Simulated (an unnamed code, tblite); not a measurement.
# Cs₃Sb with GFN1-xTB from a Python script

These are simulated results from tblite 0.8.0, not measurements. The cell was built from a prototype and was relaxed with r2SCAN in plane waves (unnamed code). Not every such cell is a known phase. All runs are without spin polarisation.

The symmetry is Fm-3m (No. 225, cubic); conventional cell a = 9.215 Å, 48.90 Å³ an atom. Around Cs lie 4 Cs at 3.99 Å and 4 Sb at 3.99 Å; around Cs lie 8 Cs at 3.99 Å; around Sb lie 8 Cs at 3.99 Å.

tblite solves periodic systems at the zone centre alone, so the script builds a cluster of 1×1×1 conventional cells (16 atoms), which folds in a coarse mesh of k points.

run.py reads:

```python
import json
from ase import Atoms
from ase.build import make_supercell
from ase.units import Bohr, GPa, Hartree
from tblite.interface import Calculator

atoms = Atoms(['Cs', 'Cs', 'Cs', 'Sb'],
              cell=[[0.0, 4.607286, 4.607286], [4.607286, 0.0, 4.607286], [4.607286, 4.607286, 0.0]],
              scaled_positions=[[0.25, 0.25, 0.25], [0.75, 0.75, 0.75], [0.5, 0.5, 0.5], [-0.0, 0.0, 0.0]],
              pbc=True)
cluster = make_supercell(atoms, [[-1, 1, 1], [1, -1, 1], [1, 1, -1]])
calc = Calculator('GFN1-xTB', cluster.numbers, cluster.positions / Bohr, lattice=cluster.cell[:] / Bohr, periodic=cluster.pbc)
calc.set('temperature', 0.02 / Hartree)
calc.set('max-iter', 150)
res = calc.singlepoint()
levels = res.get('orbital-energies') * Hartree
nv = round(res.get('orbital-occupations').sum() / 2)
cells = len(cluster) // len(atoms)
out = {'energy_per_cell': res.get('energy') * Hartree / cells, 'homo': levels[nv - 1], 'lumo': levels[nv],
       'stress': (-res.get('virial') * Hartree / cluster.get_volume() / GPa).tolist(), 'charges': res.get('charges')[:len(atoms)].tolist(), 'electrons': 2 * nv / cells}
json.dump(out, open('results.json', 'w'))
for key, value in out.items():
    print(key, value)
```

Command: `python run.py`.

What it printed:

```
------------------------------------------------------------
  cycle        total energy    energy error   density error
------------------------------------------------------------
      1      32.82535141031   3.2788687E+01   6.6240022E-01
      2      347.1728753754   3.1434752E+02   1.6185140E+00
      3      182.1889158783  -1.6498396E+02   1.3844427E+00
      4      174.5052549333  -7.6836609E+00   1.3505906E+00
      5      165.5704506197  -8.9348043E+00   1.4094935E+00
      6      1787.912783204   1.6223423E+03   2.2098051E+00
      7      951.5864498450  -8.3632633E+02   1.6947103E+00
      8      101.3040124649  -8.5028244E+02   1.0499965E+00
      9      46.31705668853  -5.4986956E+01   1.1234055E+00
     10      780.5306390565   7.3421358E+02   1.4980066E+00
     11      8.310726967371  -7.7221991E+02   9.8081410E-01
     12      101.1223151190   9.2811588E+01   7.3519902E-01
     13      91.68584990691  -9.4364652E+00   6.9816258E-01
     14      6.083409349861  -8.5602441E+01   8.3455564E-01
     15      66.81331920085   6.0729910E+01   6.4318442E-01
     16      67.35042833955   5.3710914E-01   6.6904229E-01
     17      46.91814722735  -2.0432281E+01   6.1095789E-01
     18      42.55442674424  -4.3637205E+00   6.0583752E-01
     19      15.21416042466  -2.7340266E+01   8.4429241E-01
     20      3.693006063974  -1.1521154E+01   7.6221905E-01
     21      17.61018985306   1.3917184E+01   7.6885316E-01
     22      14.19975269916  -3.4104372E+00   8.0021944E-01
     23      12.59914483531  -1.6006079E+00   7.6617218E-01
     24      8.855343173320  -3.7438017E+00   6.7136138E-01
     25      9.526860675711   6.7151750E-01   6.7894878E-01
     26      5.665447936407  -3.8614127E+00   6.1094427E-01
     27      4.536828284861  -1.1286197E+00   6.0390629E-01
     28      5.041976660890   5.0514838E-01   6.0897613E-01
     29      9.020264127385   3.9782875E+00   5.9018125E-01
     30     -3.326102762963  -1.2346367E+01   4.7319983E-01
     31     -4.311848036879  -9.8574527E-01   4.7650156E-01
     32     -1.281221250396   3.0306268E+00   5.0620991E-01
     33      2.080418545691   3.3616398E+00   5.3297904E-01
     34      4.954117007191   2.8736985E+00   5.1157819E-01
     35      8.690049403828   3.7359324E+00   4.7060873E-01
     36      6.038105256301  -2.6519441E+00   4.6516151E-01
     37     -4.851991970625  -1.0890097E+01   3.7548986E-01
     38     -1.784021739165   3.0679702E+00   3.7129462E-01
     39     -5.595633338727  -3.8116116E+00   2.9907601E-01
     40     -6.210709099229  -6.1507576E-01   2.1976235E-01
     41     -12.56694314113  -6.3562340E+00   8.5909508E-02
     42     -6.171346397007   6.3955967E+00   2.6401079E-01
     43     -2.770209485447   3.4011369E+00   2.4198942E-01
     44     -2.501335691631   2.6887379E-01   2.7479938E-01
     45     -7.964036097051  -5.4627004E+00   1.8663408E-01
     46     -10.12688796094  -2.1628519E+00   1.0766959E-01
     47     -12.08058184288  -1.9536939E+00   9.7977535E-02
     48     -12.17292092346  -9.2339081E-02   4.2541062E-02
     49     -11.78899122828   3.8392970E-01   1.0119330E-01
     50     -12.38043586946  -5.9144464E-01   3.3782329E-02
     51     -12.25963074273   1.2080513E-01   7.3717048E-02
     52     -12.58231945519  -3.2268871E-01   2.7494093E-02
     53     -12.54371989189   3.8599563E-02   4.6966431E-02
     54     -12.62375290518  -8.0033013E-02   2.6005293E-02
     55     -12.61265186723   1.1101038E-02   3.0224068E-02
     56     -12.62319565573  -1.0543788E-02   1.7890801E-02
     57     -12.62568968080  -2.4940251E-03   1.5115405E-02
     58     -12.61416236109   1.1527320E-02   7.5591920E-03
     59     -12.62112480824  -6.9624471E-03   5.2090444E-03
     60     -12.61835603013   2.7687781E-03   6.1086546E-03
     61     -12.62216545223  -3.8094221E-03   4.9261821E-03
     62     -12.62318406364  -1.0186114E-03   5.1285101E-03
     63     -12.62535653002  -2.1724664E-03   4.1469186E-03
     64     -12.62540391702  -4.7386995E-05   4.0526382E-03
     65     -12.62570933359  -3.0541657E-04   3.0945788E-03
     66     -12.62554409773   1.6523587E-04   2.8914360E-03
     67     -12.62560130016  -5.7202430E-05   2.5080691E-03
     68     -12.62563770163  -3.6401471E-05   2.1748335E-03
     69     -12.62578454170  -1.4684007E-04   1.5448837E-03
     70     -12.62588245056  -9.7908863E-05   9.7736433E-04
     71     -12.62594300014  -6.0549578E-05   4.4268974E-04
     72     -12.62595961502  -1.6614876E-05   1.1341590E-04
     73     -12.62596119232  -1.5773010E-06   3.3087662E-05
     74     -12.62596129320  -1.0088433E-07   1.5025537E-05
------------------------------------------------------------

energy_per_cell -85.89247666952089
homo 70.26784042228019
lumo 70.26784042452257
stress [[2.9418306367320533, 2.0729887204499426e-05, 2.0715137551707787e-05], [2.0729887204408526e-05, 2.9418300723508835, 2.067699772124897e-05], [2.071513755171956e-05, 2.067699772121846e-05, 2.941829839410296]]
charges [0.5302843526370468, 0.5136079114812983, 0.49987254320237023, -1.5429105023154064]
electrons 8.0
```

The cycle table is in hartree for the whole cluster, and the lines after it are in eV (the energy for one cell). The printed stress is in GPa and positive in compression, and the pressure is its mean diagonal.

GFN1-xTB gives no gap at the points read. On the same cell, plane-wave PBE (unnamed code, 6×6×6 k points and the special points) gives a gap of 0.75 eV and r2SCAN a gap of 1.28 eV; on shared hosts these took about 8 and 16 core-seconds on the 4-atom cell. Spin-orbit coupling, left out in all these runs, can cut or reorder the gap by tenths of an eV, up to about 1 eV with Pb or Bi. This method closes a gap that PBE finds, a failure in kind.

The same script was run on cells scaled at fixed shape and fractional coordinates:

| volume (Å³/atom) | energy (meV/atom) | pressure (GPa, positive in compression) | gap (eV) |
| --- | --- | --- | --- |
| 43.03 | 165.0 | 6.81 | 0.00 |
| 45.97 | 65.3 | 4.33 | 0.00 |
| 48.90 | 0.0 | 2.94 | 0.00 |
| 51.83 | -45.8 | 2.15 | 0.00 |
| 54.77 | -80.3 | 1.67 | 0.00 |

The minimum lies beyond the largest of these volumes.

xTB was fitted mostly to molecules, and a small cluster samples few k points, so gaps, pressures and kinks along a curve can be far from a solid's.

Spin-orbit coupling is left out, which matters wherever the heavy atoms make up the band edges.
